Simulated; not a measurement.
Geometry optimisation: input, command and trajectory.

```yaml
crystal:
  lattice:
    - [6.5461627316, -0.0008358242, -0.004730523]
    - [-0.0008358242, 6.5025259751, 0.0003187844]
    - [-0.004730523, 0.0003187844, 6.5222752335]
  atoms:
    - { symbol: Ta, position: [0.4966646898, 0.9989255529, 0.9963347064] }
    - { symbol: Ta, position: [0.0110934973, 0.9990113755, 0.5093615206] }
    - { symbol: Ta, position: [0.2370985961, 0.24917723, 0.2485982123] }
    - { symbol: Ta, position: [0.4898174595, 0.5005610981, 0.9883609484] }
    - { symbol: Ta, position: [0.7574679721, 0.2504483669, 0.2501190666] }
    - { symbol: Ta, position: [0.494550585, 0.4988621989, 0.5063529935] }
    - { symbol: Ta, position: [0.7549825731, 0.7480992888, 0.2493984927] }
    - { symbol: Ta, position: [0.7615638587, 0.7480697938, 0.7513753102] }
    - { symbol: W, position: [0.0061784833, 0.9991083459, 0.9947351448] }
    - { symbol: W, position: [0.003912276, 0.4990749253, 0.9968816314] }
    - { symbol: W, position: [0.4973228848, 0.999767689, 0.5030016925] }
    - { symbol: W, position: [0.0044646878, 0.4998263232, 0.5033471647] }
    - { symbol: W, position: [0.2493173451, 0.749425615, 0.2511533092] }
    - { symbol: W, position: [0.2473336908, 0.249054794, 0.7509036724] }
    - { symbol: W, position: [0.7522945424, 0.2481008654, 0.7490733957] }
    - { symbol: W, position: [0.2462830687, 0.7483510939, 0.7502287014] }
  symmetry: { detect: false }
basis:
  ecutwfc: 420
kpoints:
  mp_grid: { grid: [3, 3, 3] }
hamiltonian:
  xc: pbe
scf:
  occupations: { method: gaussian, width: 0.1 }
  lower_state_search: "off"
output:
  forces: true
  stress: true
  eigenvalues: true
relax:
  adjacent_minimum: "off"
  f_tol: 0.04
  max_steps: 25
  cell: { stress_tol: 0.3 }
```

```bash
dft run input.yaml --threads 4 --pin off --max-ram 9216MiB --backend cpu --events-out ev --progress --plain --runs-dir out
```

Method: DFT PBE, scalar-relativistic, plane waves, PAW.

Of 5 frames 4 are shown, positions in Å and forces in eV/Å; the SCF threshold varies from step to step. Steps run on the plane waves of an earlier cell, with a Pulay correction in the pressure. The basis is chosen afresh for the last frame, the zero of the energies, and at times for earlier ones too; energy and pressure step there, also at an unchanged geometry. The mark taken_back stands on steps that the optimiser undid.

```xyz
16
Lattice="6.5462 -0.0008 -0.0047 -0.0008 6.5025 0.0003 -0.0047 0.0003 6.5223" Properties=species:S:1:pos:R:3:forces:R:3 pbc="T T T" step=1 free_energy_over_end_meV_per_atom=11.76 pressure_GPa=-3.07
Ta    3.2457    6.4954    6.4963    0.2007    0.0376    0.1193
Ta    0.0694    6.4963    3.3225   -0.6527   -0.0168   -0.5869
Ta    1.5507    1.6202    1.6204    0.9968    0.0901    0.0715
Ta    3.2013    3.2548    6.4442    0.6251   -0.1513    0.8479
Ta    4.9571    1.6280    1.6278   -0.6079   -0.0871   -0.0349
Ta    3.2346    3.2436    3.3004    0.3213    0.0133   -0.5691
Ta    4.9404    4.8640    1.6233   -0.1433    0.0859    0.0978
Ta    4.9811    4.8639    4.8973   -0.6460    0.0695   -0.1103
W     0.0349    6.4970    6.4882   -0.3268   -0.0310    0.4642
W     0.0205    3.2456    6.5021   -0.3304   -0.0261    0.0641
W     3.2523    6.5008    3.2787    0.3391   -0.0466   -0.1472
W     0.0264    3.2503    3.2831   -0.2032   -0.1253   -0.0436
W     1.6303    4.8730    1.6372   -0.0124    0.0450   -0.0758
W     1.6153    1.6195    4.8965   -0.0485   -0.0344   -0.1462
W     4.9209    1.6129    4.8822    0.0367    0.0439    0.0647
W     1.6080    4.8662    4.8923    0.4513    0.1332   -0.0156
16
Lattice="6.4302 0.0119 -0.0208 0.0118 6.3561 -0.0058 -0.0208 -0.0058 6.3940" Properties=species:S:1:pos:R:3:forces:R:3 pbc="T T T" step=2 free_energy_over_end_meV_per_atom=85.58 pressure_GPa=12.81 taken_back
Ta    3.2236    6.3583    6.3747   -0.9704   -0.2501   -0.7528
Ta   -0.0360    6.3467    3.1461    1.4438    0.1082    1.3851
Ta    1.6984    1.5993    1.5970   -2.6036   -0.4750   -0.0416
Ta    3.2482    3.1515    6.4574   -1.5284    0.8002   -2.5791
Ta    4.7469    1.5854    1.5727    2.6145   -0.1366    0.3393
Ta    3.2376    3.1778    3.1224   -0.9838    0.2130    2.1402
Ta    4.8273    4.7769    1.5925    0.7578   -0.2074   -0.3078
Ta    4.7711    4.7705    4.7670    1.4988   -0.2527    0.2769
W    -0.0226    6.3460    6.4348    0.8304   -0.0268   -1.3688
W    -0.0429    3.1620    6.3881    1.1146    0.0641   -0.3078
W     3.2625    6.3488    3.1733   -1.4129    0.0947    0.7127
W    -0.0127    3.1550    3.1992    0.8269    0.2633    0.4004
W     1.6031    4.7715    1.5830   -0.3523   -0.0872    0.0311
W     1.5781    1.5754    4.7724   -0.1179    0.2011    0.2023
W     4.8264    1.5891    4.7841    0.2100   -0.0725   -0.0858
W     1.6493    4.7706    4.7876   -1.3276   -0.2365   -0.0440
16
Lattice="6.5167 0.0051 -0.0107 0.0051 6.4788 -0.0012 -0.0106 -0.0012 6.4919" Properties=species:S:1:pos:R:3:forces:R:3 pbc="T T T" step=3 free_energy_over_end_meV_per_atom=0.29 pressure_GPa=-0.48
Ta    3.2377    6.4748    6.4616   -0.0052    0.0280    0.0283
Ta    0.0391    6.4717    3.2754   -0.0930   -0.0217   -0.0761
Ta    1.5954    1.6161    1.6175    0.1650    0.0254    0.0065
Ta    3.2164    3.2390    6.4498    0.1478   -0.0496    0.1713
Ta    4.9087    1.6179    1.6153   -0.0933   -0.0051   -0.0040
Ta    3.2370    3.2386    3.2577    0.0384   -0.0258   -0.0710
Ta    4.9156    4.8547    1.6140   -0.0270    0.0042    0.0210
Ta    4.9260    4.8525    4.8639   -0.1552    0.0188   -0.0188
W     0.0201    6.4720    6.4774   -0.0340   -0.0398    0.0153
W     0.0055    3.2292    6.4757    0.0321   -0.0027   -0.0113
W     3.2526    6.4749    3.2565    0.0135    0.0303   -0.0578
W     0.0192    3.2315    3.2647    0.0213   -0.0232    0.0217
W     1.6194    4.8586    1.6200    0.0098   -0.0095   -0.0212
W     1.6018    1.6149    4.8628    0.0261    0.0236    0.0128
W     4.9000    1.6136    4.8598    0.0033    0.0123    0.0131
W     1.6176    4.8545    4.8659   -0.0495    0.0347   -0.0299
16
Lattice="6.5197 0.0183 -0.0059 0.0182 6.4776 -0.0010 -0.0059 -0.0010 6.4762" Properties=species:S:1:pos:R:3:forces:R:3 pbc="T T T" step=5 free_energy_over_end_meV_per_atom=0.00 pressure_GPa=-0.01
Ta    3.2554    6.4832    6.4500    0.0024    0.0093   -0.0046
Ta    0.0472    6.4678    3.2605   -0.0117    0.0035    0.0024
Ta    1.6118    1.6213    1.6172    0.0140   -0.0102   -0.0053
Ta    3.2409    3.2445    6.4490   -0.0050   -0.0020   -0.0145
Ta    4.9141    1.6248    1.6145    0.0194   -0.0034   -0.0004
Ta    3.2486    3.2445    3.2512    0.0097    0.0040    0.0089
Ta    4.9294    4.8626    1.6137   -0.0089    0.0052    0.0067
Ta    4.9283    4.8624    4.8524    0.0016   -0.0013    0.0053
W     0.0368    6.4679    6.4595   -0.0157   -0.0084    0.0089
W     0.0222    3.2286    6.4586   -0.0094   -0.0110    0.0109
W     3.2679    6.4837    3.2468   -0.0241   -0.0003    0.0141
W     0.0298    3.2280    3.2591    0.0002    0.0042   -0.0071
W     1.6310    4.8607    1.6159   -0.0083    0.0056    0.0033
W     1.6098    1.6208    4.8538    0.0202    0.0092   -0.0001
W     4.9103    1.6236    4.8531   -0.0102   -0.0056   -0.0050
W     1.6245    4.8601    4.8562    0.0260    0.0013   -0.0235
```

It took 90 s on 4 threads of Arm Neoverse V2 (shared host), peak memory 1.2 GiB.

The k mesh is coarse. Spin–orbit coupling is left out, which can shift energies with elements as heavy as these.